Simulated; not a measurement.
Computed with DFT PBE, scalar-relativistic, plane waves, PAW. Settings: cutoff 420 eV, Γ-centred meshes spaced at most about 0.3 Å⁻¹, and about 0.25 Å⁻¹ or finer for metals (2π included), Gaussian smearing. No spin polarisation.

All energies are static (0 K, no zero-point motion).

Two forms of In3PN2 were relaxed alike.

A.

```
CELL_PARAMETERS angstrom
-1.82978 2.39980 5.67280
1.82978 -2.39980 5.67280
1.82978 2.39980 -5.67280
ATOMIC_POSITIONS crystal
In 0.80362 0.80362 0.00000
In 0.19638 0.19638 0.00000
In 0.50000 0.00000 0.50000
P 0.00000 0.50000 0.50000
N 0.30977 0.80977 0.50000
N 0.69023 0.19023 0.50000
```

B.

```
CELL_PARAMETERS angstrom
-1.88261 5.68661 2.66513
1.88261 -5.68661 2.66513
1.88261 5.68661 -2.66513
ATOMIC_POSITIONS crystal
In 0.96706 0.15249 0.81457
In 0.33792 0.15249 0.18543
In 0.56767 0.06767 0.50000
P 0.88115 0.88115 0.00000
N 0.20414 0.87587 0.32827
N 0.54760 0.87587 0.67173
```

**Question.** Which form is favoured at zero pressure, and by what margin per atom?

**Answer.** B is lower, by 210 meV/atom. A has space group Immm (No. 71), 16.6 Å³/atom and no gap on its mesh; B has P and N ordered on zinc blende sites, space group Imm2 (No. 44), 19.0 Å³/atom and no gap. Counting N or P atoms around In (for each partner element, those within 1.25 times its shortest distance or 1.15 times the sum of covalent radii, where it is the nearest in units of that sum or under 1.3; a plus sign parts groups by distance over the sum of covalent radii; a slash parts the counts of unlike sites), A has In 2+4/6 and B has In 4. The lower one is the more open, so pressure narrows the difference. Even the lower one lies +0.09 eV/atom against the reference forms of the elements (uncorrected), a margin that errors in the energy of the gaseous reference can exceed. Both come from invented guesses.

The zero gap of Imm2 may come from the functional, which often closes small gaps. Cells relaxed within their symmetry can be saddle points.
